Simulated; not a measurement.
The elements of this relaxed trial crystal are hidden behind letters.

```
lattice vectors (Å)
  -4.1271    4.1271    1.7487
   4.1271   -4.1271    1.7487
   4.1271    4.1271   -1.7487
fractional positions
X 0.0000 0.0000 0.0000
Z 0.8486 0.7162 0.5648
Z 0.1514 0.2838 0.4352
Z 0.2838 0.8486 0.1324
Z 0.7162 0.1514 0.8676
```

All numbers below come from an electronic-structure code, DFT PBE, scalar-relativistic, plane waves, PAW. Plane waves to 420 eV, a 10×10×10 mesh through Γ for the 5-atom cell and 0.10 eV Gaussian smearing; no spin polarisation.

* Space group: I4/m (No. 87)
* Conventional cell: a = 8.254 Å, c = 3.497 Å
* Volume per atom: 23.83 Å³
* Density: 5.19 g/cm³
* Energy over the elements: +0.21 eV/atom
* Gap on the 10×10×10 mesh of the 5-atom cell: 0 eV (a metal)

Energies are uncorrected and count from the elements' standard states at the same level.

**Question.** X is a p-block element of period 4 and Z is a p-block element of period 4. Which elements are they?

**Answer.** X = Ge, Z = As, so the formula is GeAs4. Density times volume gives a mean mass of 5.19 × 23.83/1.6605 = 74.5 u per atom, and this set has 74.5 u. Among the elements that the hints allow, noble gases aside, only these give it. Around Ge lie 4 As at 2.66 Å; As has 2 As at 2.45 Å and 1 Ge at 2.66 Å.

A structure relaxed within its symmetry needn't be a true minimum. Another cell of the same search, in C2, lies 54 meV/atom lower, so this cell isn't the stable form at this level.

Timing: 3 of the runs behind this (PBE cell relaxation; inputs of 5 atoms) took 1.9 to 4.3 min of wall time each, on 1 to 4 threads of AMD EPYC 7R43 (Zen 3). Launch command of the longest: `dft run input.yaml --threads 1 --pin off --max-ram 2560MiB --backend cpu --events-out ev --progress --plain --runs-dir out`. The hosts were shared, and the program was a development build.
